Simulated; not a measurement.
The elements of this relaxed trial crystal are hidden behind letters.

```
lattice vectors (Å)
   5.2513    0.0000    0.0000
   0.0000    5.2513    0.0000
   0.0000    0.0000    5.6566
fractional positions
X 0.5000 0.0000 0.0000
X 0.0000 0.5000 0.0000
Z 0.0000 0.0000 0.5000
Q 0.7201 0.7201 0.2262
Q 0.7201 0.2799 0.7738
Q 0.2799 0.2799 0.2262
Q 0.2799 0.7201 0.7738
```

Theory: DFT PBE, scalar-relativistic, plane waves, PAW. Settings of the last relaxation (7-atom cell): 420 eV, 6×6×6 k points, Gaussian smearing of 0.10 eV, no spin polarisation.

* Space group: P-42m (No. 111)
* Conventional cell: a = 5.251 Å, c = 5.657 Å
* Volume per atom: 22.28 Å³
* Density: 4.92 g/cm³
* Energy over the elements: −0.06 eV/atom
* Gap on the 6×6×6 mesh of the 7-atom cell: 0 eV (a metal)

Energies are uncorrected and count from the elements' standard states at the same level.

Task: X is a d-block element of period 4, Z is a p-block element of period 6 and Q is a p-block element of period 3. Which elements are they?

Result: X = Cu, Z = Pb, Q = S, so the formula is Cu2PbS4. Density times volume gives a mean mass of 4.92 × 22.28/1.6605 = 66.0 u per atom, and this set has 66.1 u. Around Cu lie 4 S at 2.27 Å; Pb has 4 S at 2.59 Å; S has 2 Cu at 2.27 Å and 1 Pb at 2.59 Å. Other sets within the hints have nearly the same mass, so mass alone doesn't settle it; this one was computed.

These runs have no spin–orbit coupling, which can matter for Pb. No Hubbard U is applied to the 3d shell of Cu. A later test with randomly moved atoms came back to the same energy, though modes that don't fit the test's cell weren't probed.

Time and hardware: of two of the runs behind this (PBE cell relaxation; inputs of 7 atoms), the shorter needed 21 s of wall time and the longer 99 s, on one thread of AMD EPYC 9R45 (Zen 5). Launch command: `dft run input.yaml --threads 1 --pin off --max-ram 2560MiB --backend cpu --events-out ev --progress --plain --runs-dir out`. The hosts were shared with other jobs. The program was a development build.
